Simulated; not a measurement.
Computed with an electronic-structure code, DFT PBE, scalar-relativistic, plane waves, PAW. Cutoff 420 eV, Γ-centred meshes of about 0.25 Å⁻¹ or finer for metals and 0.3 Å⁻¹ for insulators (2π included), Gaussian smearing. No spin polarisation.

Structures of Ba3InBP2, relaxed with PBE:

#1.

```cif
data_structure
_symmetry_space_group_name_H-M 'R-3m:H'
_symmetry_Int_Tables_number 166
_cell_length_a 8.9847
_cell_length_b 8.9847
_cell_length_c 11.9801
_cell_angle_alpha 90.000
_cell_angle_beta 90.000
_cell_angle_gamma 120.000
_cell_volume 837.54
loop_
_atom_site_label
_atom_site_type_symbol
_atom_site_symmetry_multiplicity
_atom_site_Wyckoff_symbol
_atom_site_fract_x
_atom_site_fract_y
_atom_site_fract_z
_atom_site_occupancy
Ba1 Ba 9 d 0.16667 0.33333 0.83333 1
In1 In 3 a 0.00000 0.00000 0.00000 1
B1 B 3 b 0.33333 0.66667 0.16667 1
P1 P 6 c 0.33333 0.66667 0.01655 1
```

#2.

```cif
data_structure
_symmetry_space_group_name_H-M 'P6/mmm'
_symmetry_Int_Tables_number 191
_cell_length_a 8.4698
_cell_length_b 8.4698
_cell_length_c 4.1830
_cell_angle_alpha 90.000
_cell_angle_beta 90.000
_cell_angle_gamma 120.000
_cell_volume 259.88
loop_
_atom_site_label
_atom_site_type_symbol
_atom_site_symmetry_multiplicity
_atom_site_Wyckoff_symbol
_atom_site_fract_x
_atom_site_fract_y
_atom_site_fract_z
_atom_site_occupancy
Ba1 Ba 3 f 0.50000 0.00000 0.00000 1
In1 In 1 a 0.00000 0.00000 0.00000 1
B1 B 1 b 0.00000 0.00000 0.50000 1
P1 P 2 d 0.33333 0.66667 0.50000 1
```

#3.

```cif
data_structure
_symmetry_space_group_name_H-M 'R32:H'
_symmetry_Int_Tables_number 155
_cell_length_a 8.4052
_cell_length_b 8.4052
_cell_length_c 12.5779
_cell_angle_alpha 90.000
_cell_angle_beta 90.000
_cell_angle_gamma 120.000
_cell_volume 769.55
loop_
_atom_site_label
_atom_site_type_symbol
_atom_site_symmetry_multiplicity
_atom_site_Wyckoff_symbol
_atom_site_fract_x
_atom_site_fract_y
_atom_site_fract_z
_atom_site_occupancy
Ba1 Ba 9 e 0.97569 0.66667 0.16667 1
In1 In 3 a 0.00000 0.00000 0.00000 1
B1 B 3 b 0.33333 0.66667 0.16667 1
P1 P 6 c 0.33333 0.66667 0.30823 1
```

With PBE the energies per atom relative to #1 are: #2 +79 meV, #3 −197 meV.

Task: Does r2SCAN, as single points on these cells at 500 eV, keep the order?

Result: The order stays #3 < #1 < #2.

```
cell   group  coarse PBE screen (meV/atom, to 10)  PBE, fine mesh (meV/atom)  r2SCAN at the PBE cell (meV/atom)  r2SCAN pressure (GPa)  gap PBE (eV)  gap r2SCAN (eV)
  #1    R-3m                                    0                          0                                  0                   -0.2          0.00             0.00
  #2  P6/mmm                                   90                         79                                 71                   -0.1          0.00             0.00
  #3     R32                                 -170                       -197                               -203                   -0.2          0.00             0.00
```

Energies count from #1, gaps are read on the mesh, and pressure is positive in compression.

With atoms moved at random, #3 came back. #1 and #2 had no clear such test and can be saddle points.

Wall times, where recorded: r2SCAN single point (3 runs, 7 atoms), 34 to 44 s each on one thread; PBE cell relaxation (3 runs, 7 atoms), 52 s to 1.9 min each on one thread; PBE phonon run, 5.6 min on 3 threads. They ran on Intel Xeon 6975P-C (Granite Rapids). Launch command of the longest: `dft run input.yaml --threads 3 --pin off --max-ram 7680MiB --backend cpu --events-out ev --progress --plain --runs-dir out`. This isn't a like-for-like benchmark. The hosts were shared, so the times are rough. The program was a development build.
